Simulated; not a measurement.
The calculation used DFT PBE, scalar-relativistic, plane waves, PAW. Settings: cutoff 420 eV, Γ-centred meshes spaced at most about 0.3 Å⁻¹, and about 0.25 Å⁻¹ or finer for metals (2π included), Gaussian smearing. Collinear spin in cells that started with moments and kept them past the coarse steps, no spin elsewhere.

Temperature and zero-point effects are left out. All come from trial cells, and lower structures may exist.

Question: Order these relaxed structures of ZrIn2Se3 by energy, lowest first, with the energy over the lowest of them.
A.

```
CELL_PARAMETERS angstrom
3.89535 0.00000 0.00000
0.00000 3.89535 0.00000
0.00000 0.00000 10.49253
ATOMIC_POSITIONS crystal
Zr 0.00000 0.00000 0.50000
In 0.00000 0.50000 0.23853
In 0.50000 0.00000 0.76147
Se 0.50000 0.50000 0.00000
Se 0.00000 0.00000 0.00000
Se 0.50000 0.50000 0.50000
```

B.

```
CELL_PARAMETERS angstrom
3.51731 0.00000 0.00000
0.00000 3.51731 0.00000
0.00000 0.00000 11.23506
ATOMIC_POSITIONS crystal
Zr 0.50000 0.50000 0.00000
In 0.50000 0.50000 0.33965
In 0.50000 0.50000 0.66035
Se 0.00000 0.00000 0.86487
Se 0.00000 0.00000 0.13513
Se 0.00000 0.00000 0.50000
```

C.

```
CELL_PARAMETERS angstrom
7.26269 0.00000 0.00000
-3.63135 6.28968 0.00000
0.00000 0.00000 3.67038
ATOMIC_POSITIONS crystal
Zr 0.00000 0.00000 0.00000
In 0.66667 0.33333 0.00000
In 0.33333 0.66667 0.00000
Se 0.50000 0.50000 0.50000
Se 0.50000 0.00000 0.50000
Se 0.00000 0.50000 0.50000
```

D.

```
CELL_PARAMETERS angstrom
3.91710 0.00000 0.00000
0.00000 3.91710 0.00000
0.00000 0.00000 9.20992
ATOMIC_POSITIONS crystal
Zr 0.50000 0.50000 0.00000
In 0.50000 0.00000 0.69886
In 0.00000 0.50000 0.30114
Se 0.50000 0.00000 0.36557
Se 0.00000 0.50000 0.63443
Se 0.00000 0.00000 0.00000
```

Answer: B (0 meV/atom), D (205 meV/atom), A (437 meV/atom), C (919 meV/atom). Forms: B Zr and In ordered on caesium chloride sites, P4/mmm, no spin; D P-4m2, no spin; A P-4m2, no spin; C P6/mmm, moments up to 1.5 μB. Counting Se atoms around In and Zr (those within 1.25 times the shortest such distance or 1.15 times the sum of covalent radii; a plus sign parts nearer from farther groups; the shortest distance is added where it is long for a bond): B has Zr 8, In 4+4; D has Zr 4, In 5+2; A has Zr 4, In 6 from 3.2 Å; C has Zr 12 from 4.1 Å, In 6.

Another magnetic order may lie lower. Cells relaxed within their symmetry can be saddle points. Some structure types and database cells were kept out of the candidates from the start, so a known form may be missing.

Timing: 4 of the runs behind this (PBE cell relaxation; inputs of 6 atoms) took 2.3 to 7.3 min of wall time each, on one thread of Arm Neoverse V2. Launch command: `dft run input.yaml --threads 1 --pin off --max-ram 2560MiB --backend cpu --events-out ev --progress --plain --runs-dir out`. The hosts were shared, so the times are rough. The program was a development build.
